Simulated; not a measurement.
## ³³S nuclear quadrupole resonance in ThS₂

Cell: a structure deposited in the COD whose atoms were relaxed with PBE, the cell held.

Space group Pnma (No. 62); a = 7.2630, b = 4.2670, c = 8.6170 Å.

| site | Wyckoff | site symmetry | x | y | z |
| --- | --- | --- | --- | --- | --- |
| Th | 4c | .m. | 0.7504 | 0.7500 | 0.1183 |
| S5 | 4c | .m. | 0.1394 | 0.7500 | 0.0705 |
| S9 | 4c | .m. | 0.5280 | 0.7500 | 0.8344 |

One atom of each set is listed.

All values are calculated (DFT, r2SCAN, plane waves and PAW, scalar-relativistic, 500 eV cutoff, Γ-centred 4×7×4 k-points, Fermi–Dirac smearing 0.02 eV), not measured.

³³S: I = 3/2, Q = -69.40 mb (year-2017 value). Static lattice, zero field.

Sites with a gradient: S5 (4 atoms; 4 Th at 2.80–2.86 Å); S9 (4 atoms; 5 Th at 2.93–3.26 Å).

Question: The simulated spectrum has lines at 1.86, 2.21 MHz. Sort them into the sets that belong together, and say which site each set most likely comes from.

Answer: For I = 3/2 there is one line, ν = (|C_Q|/2)(1 + η²/3)^½. S5: 1.86 MHz (|C_Q| = 3.68 MHz, η = 0.24). S9: 2.21 MHz (|C_Q| = 4.41 MHz, η = 0.10).

The sites follow from the calculation. Like point charges on the first shell alone (each adding as 1/d³) would put S5 above S9: the covalent part of each bond and the atoms beyond the first shell count as well.

Without spin–orbit coupling the gradients at and beside Th can be off by some per cent, at some sites by more.

Timing: the run behind this (12 atoms in its input) took 73 s on one thread of AMD EPYC 7R43 (Zen 3). Command: `dft run input.yaml --threads 1 --pin off --max-ram 3072MiB --backend cpu --events-out ev --progress --plain --runs-dir out`. The host was shared with other jobs. The program was a development build.
